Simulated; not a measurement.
**Energy, volume and coordination in GeAs₅**

All numbers below come from DFT PBE, scalar-relativistic, plane waves, PAW. Settings: cutoff 420 eV, Γ-centred meshes spaced at most about 0.3 Å⁻¹, and about 0.25 Å⁻¹ or finer for metals (2π included), Gaussian smearing. No spin polarisation.

Temperature and zero-point effects are left out. Rows are sorted by volume; energies count from the lowest form computed. Coordination counts As atoms around Ge (those within 1.25 times the shortest such distance or 1.15 times the sum of covalent radii, 1.27 where that leaves under three; a plus sign parts nearer from farther groups; the shortest distance is added where it exceeds 1.18 times the sum of covalent radii).

```csv
row,form,source,atoms,coordination,V (Å³/atom),gap on mesh (eV),ΔE (meV/atom)
1,P6/mmm,invented,6,Ge 2+12 from 2.9 Å,19.7,0,0
2,P-62m,invented,6,Ge 12 from 3.0 Å,20.3,0,19
3,F-43m,invented,6,Ge 16 from 3.3 Å,20.5,0,176
4,"CaCu5 type, P6/mmm",invented,6,Ge 6+12 from 3.1 Å,21.3,0,154
5,P4/mmm,invented,6,Ge 6,23.3,0,216
6,P6/mmm,invented,6,Ge 6+18 from 4.6 Å,30.5,0,?
7,P6/mmm,invented,6,Ge 8,33.1,0,452
```

The cell of row 6:

```cif
data_structure
_symmetry_space_group_name_H-M 'P 1'
_symmetry_Int_Tables_number 1
_cell_length_a 9.1171
_cell_length_b 9.1171
_cell_length_c 2.5421
_cell_angle_alpha 90.000
_cell_angle_beta 90.000
_cell_angle_gamma 120.000
_cell_volume 182.99
loop_
_atom_site_label
_atom_site_type_symbol
_atom_site_fract_x
_atom_site_fract_y
_atom_site_fract_z
_atom_site_occupancy
Ge1 Ge 0.00000 0.00000 0.00000 1
As1 As 0.50000 0.00000 0.00000 1
As2 As 0.00000 0.50000 0.00000 1
As3 As 0.50000 0.50000 0.00000 1
As4 As 0.33333 0.66667 0.00000 1
As5 As 0.66667 0.33333 0.00000 1
```

Question: How far above the lowest form does the open row lie?

Answer: 170 meV/atom, which puts it above row 4 and below row 3. Counting As atoms around Ge, row 6 has Ge 6+18 from 4.6 Å and the lowest form (row 1) has Ge 2+12 from 2.9 Å. Row 6 holds Ge–Ge chains (shortest 2.54 Å) and As–As bonds in all directions (shortest 2.54 Å); in the lowest form (row 1) the shortest Ge–Ge distance is 4.89 Å and the shortest As–As distance is 2.67 Å, near bonding range too.

An observed structure of this formula, if there is one, may be missing.

For metals, differences of a few meV/atom aren't resolved. In P6/mmm at 19.7 Å³/atom, P-62m, P6/mmm at 21.3 Å³/atom, P6/mmm at 30.5 Å³/atom, F-43m and others an odd number of electrons in the primitive cell allows no gap without spin; a larger cell or a magnetic state could open one. Even the lowest of the cells shown lies +0.40 eV/atom against the elements. Cells relaxed within their symmetry can be saddle points. Some candidate types were left out of the draw beforehand, so a known form may be missing.

The open row 6 lies 170 meV/atom above the lowest form, but its listed Ge coordination isn't chemical bonding: at 4.6 Å the As atoms are far outside Ge–As bonding range. The cell is better read as Ge chains threaded through channels of an As framework, held together internally by Ge–Ge and As–As contacts of 2.54 Å. That it still falls below the denser rows 3 and 5 shows that neither compactness nor the number of Ge–As neighbours alone sets the order. Ge and As are close in electronegativity, so mixed bonds bring little ionic gain, and short homoatomic bonds can probably offset much of the cost of the empty space.

Arsenic normally favours three covalent bonds and a lone pair, while germanium favours four tetrahedral bonds. The crowded metallic packings frustrate both preferences, which probably explains why even the best of them is unfavourable against the elements. The total energies don't separate the contribution of the Ge chains from that of the As framework.
